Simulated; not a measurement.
Computed with DFT PBE, scalar-relativistic, plane waves, PAW. Settings: cutoff 420 eV, Γ-centred meshes spaced at most about 0.3 Å⁻¹, and about 0.25 Å⁻¹ or finer for metals (2π included), Gaussian smearing. No spin polarisation.

These are static total energies at zero pressure.

Two relaxed structures of NaSr₂:

A.

```cif
data_structure
_symmetry_space_group_name_H-M 'I4/mmm'
_symmetry_Int_Tables_number 139
_cell_length_a 4.4149
_cell_length_b 4.4149
_cell_length_c 15.1057
_cell_angle_alpha 90.000
_cell_angle_beta 90.000
_cell_angle_gamma 90.000
_cell_volume 294.43
loop_
_atom_site_label
_atom_site_type_symbol
_atom_site_symmetry_multiplicity
_atom_site_Wyckoff_symbol
_atom_site_fract_x
_atom_site_fract_y
_atom_site_fract_z
_atom_site_occupancy
Na1 Na 2 a 0.00000 0.00000 0.00000 1
Sr1 Sr 4 e 0.50000 0.50000 0.15443 1
```

B.

```cif
data_structure
_symmetry_space_group_name_H-M 'P-62m'
_symmetry_Int_Tables_number 189
_cell_length_a 7.2391
_cell_length_b 7.2391
_cell_length_c 6.6868
_cell_angle_alpha 90.000
_cell_angle_beta 90.000
_cell_angle_gamma 120.000
_cell_volume 303.47
loop_
_atom_site_label
_atom_site_type_symbol
_atom_site_symmetry_multiplicity
_atom_site_Wyckoff_symbol
_atom_site_fract_x
_atom_site_fract_y
_atom_site_fract_z
_atom_site_occupancy
Na1 Na 2 c 0.66667 0.33333 0.00000 1
Sr1 Sr 3 g 0.65963 0.00000 0.50000 1
Sr2 Sr 1 a 0.00000 0.00000 0.00000 1
```

Task: Which form is favoured at zero pressure, and by what margin per atom?

Result: A is lower, by 44 meV/atom. A has Na and Sr ordered on bcc sites, space group I4/mmm (No. 139), 49.1 Å³/atom and no gap on its mesh; B has Na and Sr ordered on hcp sites, space group P-62m (No. 189), 50.6 Å³/atom and no gap. Counting all near atoms (those within 1.25 times the shortest distance at each site; a plus sign parts nearer from farther groups), A has Na 8+4, Sr 13 and B has Na 12, Sr 12. Both come from invented guesses.

Cells relaxed within their symmetry can be saddle points.
